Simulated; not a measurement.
An input:

```yaml
crystal:
  lattice:
    - [14.0, 0.0, 0.0]
    - [0.0, 14.4, 0.0]
    - [0.0, 0.0, 14.8]
  atoms:
    - { symbol: Re, position: [0.5, 0.5, 0.5], spin: 5.0 }
  symmetry: { detect: false, time_reversal: true }
hamiltonian:
  xc: pbe
  pseudopotentials:
    kind: paw
    paw:
      Re: "pseudopotentials/Re.paw"
basis:
  ecutwfc: 420
  fft_grid_basis: typed
kpoints:
  mp_grid: { grid: [1, 1, 1], shift: [0, 0, 0] }
magnetization:
  spin_polarized: true
scf:
  occupations: { method: fermi_dirac, width: 0.01 }
output:
  write_density: true
  write_potential: true
  elf: true
  volumetric_format: npy
```

Terminal output

```
Engine: dft, aarch64-unknown-linux-gnu
Pseudopotentials: kind: paw
Pseudopotential: Re, paw, valence charge 15, recommended cutoff 420 eV (normal) 
Functional definition: PBE
  parameter kappa = 0.804
  parameter beta = 0.06672455060314922
  exchange = pbe_x(kappa = kappa, mu = beta*pi^2/3)
  correlation = pbe_c(beta = beta)
Crystal: 1 atoms, lattice volume = 2983.680 Å³
Basis set: ecut = 420 eV, 58327 PW (Γ)
Bands: 14, of which v1, the nominal top of the filled ones, is band 8 counted from 1 (7 counted from 0)
Symmetry: 1 space group operations
k-points: 1
Non-local potential: Re, projectors of the file, l = 0: 3, l = 1: 2, l = 2: 2, l = 3: 1
PAW form: soft (Blöchl's): semilocal exchange-correlation on the pseudo side does not see the compensation charge
PAW one-centre angular grid: Re, 590 points (default); XC on 64 Gauss nodes
Initial density: superposition of atomic densities (neutral atoms: chi_scale 0, normalization atom)
Starting moments: Σ|m| = 5 μB on 1 of 1 site
Initial wavefunctions: pseudopotential atomic-orbital guess
Functional: x = pbe(κ = 0.804, μ = 0.2195149727645171), c = pbe(β = 0.06672455060314922)
iter 1 solved again at ethr=1.99e-4 eV; its pass at ethr=3.10e-3 eV (dr2=2.98e-2 eV) is discarded
SCF iter   1: F=—  HF=-10860.207775 eV  |F-HF|=—  |Δ(HF+E_count)|=         —  Δρ=8.84e-4 (↑8.84e-4 ↓4.71e-4)  dr2=3.20e-2  dr2_m=9.62e-3  M=5.000 μB ∫|m|=5.020 μB  β_m=0.30  ethr=1.99e-4  ⟨swp⟩=1.0  Hψ=232  notcnv=0
Mixer restart at iter 1: flushing history
spin=Collinear: Resta preconditioning applied to the charge; magnetization (m = ρ↑ − ρ↓) channel mixes plain (no charge-response kernel on spin).
SCF iter   2: F=—  HF=-10860.220550 eV  |F-HF|=—  |Δ(HF+E_count)|=   1.28e-2  Δρ=5.42e-4 (↑5.42e-4 ↓3.09e-4)  dr2=5.52e-3  dr2_m=4.44e-3  M=5.000 μB ∫|m|=5.021 μB  β_m=0.43  ethr=1.99e-4  ⟨swp⟩=2.0  Hψ=43  notcnv=0
SCF iter   3: F=—  HF=-10860.232786 eV  |F-HF|=—  |Δ(HF+E_count)|=   1.22e-2  Δρ=2.12e-4 (↑2.12e-4 ↓1.24e-4)  dr2=1.63e-4  dr2_m=7.39e-4  M=5.000 μB ∫|m|=5.024 μB  β_m=0.65  ethr=3.68e-5  ⟨swp⟩=4.0  Hψ=59  notcnv=0
SCF iter   4: F=—  HF=-10860.234760 eV  |F-HF|=—  |Δ(HF+E_count)|=   1.97e-3  Δρ=1.14e-5 (↑1.14e-5 ↓8.46e-6)  dr2=2.97e-6  dr2_m=2.42e-6  M=5.000 μB ∫|m|=5.026 μB  β_m=0.70  ethr=1.08e-6  ⟨swp⟩=3.0  Hψ=66  notcnv=0
SCF iter   5: F=—  HF=-10860.234764 eV  |F-HF|=—  |Δ(HF+E_count)|=   4.90e-6  Δρ=9.67e-7 (↑9.67e-7 ↓4.60e-7)  dr2=5.35e-8  dr2_m=5.78e-9  M=5.000 μB ∫|m|=5.026 μB  β_m=0.78  ethr=1.98e-8  ⟨swp⟩=2.0  Hψ=42  notcnv=0
SCF iter   6: F=-10860.234764 eV  HF=-10860.234764 eV  |F-HF|=6.50e-9  |Δ(HF+E_count)|=   4.89e-8  Δρ=2.45e-7 (↑2.45e-7 ↓1.83e-7)  dr2=1.14e-8  dr2_m=4.01e-10  M=5.000 μB ∫|m|=5.026 μB  ethr=3.57e-10  ⟨swp⟩=4.0  Hψ=105  notcnv=0
SCF 1 converged in 6 iterations: F = -10860.234764 eV  dr2 = 1.14e-8
iteration 6: the least curvature of the free energy that was read at this close is 0.490 (0.697 in the run's own bands): not negative
WARN: The output density's exchange-correlation potential varies sharply where the density is thin. Do not read a vacuum level from v_tot or v_xc, or from such a field of the output density. On a cell that repeats whose density bears no net charge and no dipole along the vacuum's axis use v_es (v_loc + v_h of the components); under efield.dipole_correction with no amplitude use v_es + v_field, which holds any external_charges[].barrier, or the levels of the report's work_function block, which leave it out; under a non-zero efield.amplitude the vacuum is tilted and has no level; on a cell that repeats and bears such a dipole with no correction it is tilted too, and efield.dipole_correction with no amplitude gives each side of its ramp a level where efield: is served; in a cell that repeats whose density bears a net charge (total_charge, or a fill off its count) it is curved and has none; of a slab under crystal.periodic whose density bears no net charge use v_es, which has a level on each side, short of where the two are joined; of another it falls or rises all the way out and has none; of a slab beside external_charges read slab_vacuum_level instead, which it has where they leave it neutral. The grid or the basis barely resolves most such structure, and the values can differ between equally converged runs; as a rule a tighter scf.convergence.dr2_threshold does not remove it. Where the density itself ripples (under the LDA too) a higher basis.ecutwfc lessens it. The files hold the spikes' plane waves up to the density's cutoff. Files: v_tot_of_output_density and the like, and their columns of v_z.tsv (output.write_potential); v_xc_of_output_density and the like, and their columns of v_comp_z.tsv (output.write_potential_components). Measured: with its Gaussian average of σ = 0.25 Å subtracted twice, the exchange-correlation potential is over 0.1 eV at 9331 of the grid points where the equally averaged density (valence and model cores) is under 1e-3 e/Å³, and 3.32 eV at the most among them, at an averaged density of 3.8e-6 e/Å³. The input density's (outcome.potential() and, of a run that writes arrays, v_tot and v_xc) is over 0.1 eV, so measured, at 9523 points of its own thin density, 3.29 eV at the most. See output.write_potential in the manual, Limitations
SCF converged after 6 iterations
Magnetization: 5.0000 μB (10.0000 up, 5.0000 down)
Absolute magnetization: 5.0258 μB (∫|ρ↑−ρ↓|, with the PAW one-centre terms)
Spin contamination: 0.0133 ħ² per cell (⟨S²⟩ above its minimum at these occupations)
Per-site moments (μB) at R_I (Å): [(5.00004505000934, 5.775)]
Free energy (F): -10860.234764 eV
Harris-Foulkes:  -10860.234764 eV  (|F-HF|=6.50e-9)
Internal energy: -10860.234764 eV  (E = F + TS)
E sigma→0 (E₀):  -10860.234764 eV
Fermi energy:    -3.975414 eV
--- Per-component energies (eV) ---
  E_band       = -488.709095
  E_kinetic    = 527.629287
  E_local      = -3506.269166  (includes V_loc(G=0)·N_el)
  E_nonlocal   = 59.611929
  E_hartree    = 1435.461712
  E_xc         = -395.402099
  E_vxc        = -292.798300  (∫ρ·V_xc dr)
  E_paw        = -8662.246546  (= ΣΔE_a)
  E_vpaw       = -147.806350  (= ΣTr[D̂ρ^β])
  E_aug_tail   = -0.000078  (compensation charges beyond the density's cutoff)
  E_ewald      = -319.019804
  E_smearing   = -0.000000  (= −TS)
  E_closure    = -0.000000  (closes the sum)
  Σ components = -10860.234764   (vs F -10860.234764, Δ=0.00e0)
--- Band table (eV) ---
  k-point 0 ↑: bands = ["-85.4428", "-47.5762", "-47.5762", "-47.5762", "-6.3983", "-6.2420", "-6.2420", "-6.2420", "-6.2420", "-6.2419", "-1.4131", "-1.4127", "-1.4120", "-0.0377"]
  k-point 0 ↓: bands = ["-83.4423", "-44.9462", "-44.9462", "-44.9462", "-4.6485", "-3.2863", "-3.2863", "-3.2862", "-3.2862", "-3.2862", "-0.7390", "-0.7370", "-0.7344", "-0.0501"]
```

Command:

```sh
dft run input.yaml --threads 4 --pin off --max-ram 8192MiB --backend cpu --events-out ev --progress --plain --runs-dir out
```

On 4 threads of Arm Neoverse V1 (shared host) this took about 10 s of wall time and 38 s of CPU time, with 1.5 GiB at the peak.
